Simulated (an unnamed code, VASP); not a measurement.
## GaCo in VASP and in the unnamed code

```
Ga Co
1.0
     0.00000    2.26642    2.26642
     2.26642    0.00000    2.26642
     2.26642    2.26642    0.00000
Ga Co
1 1
Direct
  0.00000 0.00000 0.00000
  0.50000 0.50000 0.50000
```

Alike in both runs: task relaxation of cell and atoms; functional PBE; k mesh 6 × 6 × 6; occupations gaussian, width 0.1 eV; no spin polarisation.

|  | VASP | unnamed code |
| --- | --- | --- |
| version | VASP 6.6.1 | unnamed code |
| potentials or method | VASP PAW PBE potentials, release 64 (Ga_d, Co) | scalar-relativistic, plane waves, PAW |
| plane-wave cutoff (eV) | 600 | 420 |
| valence electrons in the cell | 22 | 30 |

The unnamed code gave:

| Property | Result |
| --- | --- |
| gap on the k mesh at the Fermi level, each at its own relaxed structure (eV) | 0.09 |
| relaxed volume (Å³/atom) | 13.83 |
| relaxed cell length with the largest relative difference (Å) | 3.395 |
| energy change over the relaxation (meV/atom) | -193 |

**Question.** Estimate VASP's values.

**Answer.** gap on the k mesh at the Fermi level, each at its own relaxed structure (eV): 0.09; relaxed volume (Å³/atom): 13.90; relaxed cell length with the largest relative difference (Å): 3.400; energy change over the relaxation (meV/atom): -197.

The two sets of potentials don't hold the same shells in valence.

Caveats: the volume moved by over 15 % (VASP). Spin polarisation is off, so any magnetic state and its effect on volume and gap are missing.

Time and hardware:

|  | VASP | unnamed code |
| --- | --- | --- |
| wall time | not given | 6.1 s |
| run on | 1 core | 1 thread |
| processor | Intel Xeon Platinum 8488C (Sapphire Rapids) | Arm Neoverse V1 |
| launch command | `mpirun -np 1 vasp_std > vasp.out` | `dft run input.yaml --threads 1 --pin off --max-ram 2560MiB --backend cpu --events-out ev --progress --plain --runs-dir out` |

Each run was timed once on a shared host, so it is rough. The unnamed code's time covers its whole relaxation, of 7 steps. The unnamed code was a development build. These times show the scale of the cost.
